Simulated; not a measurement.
The calculation used DFT PBE, scalar-relativistic, plane waves, PAW. All cells share a 420 eV cutoff and Γ-centred k meshes spaced at most about 0.3 Å⁻¹ (about 0.25 or finer for metals, 2π included). No cell keeps a magnetic moment.

These are static total energies at zero pressure.

Two forms of MoCl were relaxed alike.

A.

```xyz
4
Lattice="1.4988 0.8654 10.1313 -1.4988 0.8654 10.1313 0.0000 -1.7307 10.1313" Properties=species:S:1:pos:R:3 pbc="T T T"
Mo    0.0000    0.0000   26.5262
Mo    0.0000    0.0000    3.8677
Cl    0.0000    0.0000   18.1479
Cl    0.0000    0.0000   12.2460
```

B.

```xyz
4
Lattice="1.4989 0.8654 10.0749 -1.4989 0.8654 10.0749 0.0000 -1.7308 10.0749" Properties=species:S:1:pos:R:3 pbc="T T T"
Mo    0.0000    0.0000    6.2353
Mo    0.0000    0.0000   23.9893
Cl    0.0000    0.0000   18.0632
Cl    0.0000    0.0000   12.1615
```

Problem. Which form is favoured at zero pressure, and by what margin per atom?

Solution. They are level within the accuracy (under 1 meV/atom apart). A has space group R-3m (No. 166), 19.7 Å³/atom and no gap on its mesh; B has space group R-3m (No. 166), 19.6 Å³/atom and no gap. Counting Cl atoms around Mo (those within 1.25 times the shortest such distance or 1.15 times the sum of covalent radii), A and B both have Mo 3. Both come from invented guesses. The lowest form computed isn't among them: it has space group C2/m (No. 12), 20.8 Å³/atom and lies 246 meV/atom below the best shown.

The k mesh leaves some 4 meV/atom of noise in the energy of each metallic cell. No dispersion correction is applied, so the spacing and binding between layers, chains or molecules are poorly described (R-3m at 19.7 Å³/atom, R-3m at 19.6 Å³/atom), and this can change margins and order among such cells. Cells relaxed within their symmetry can be saddle points. Some structure types and database cells were kept out of the candidates from the start, so a known form may be missing.
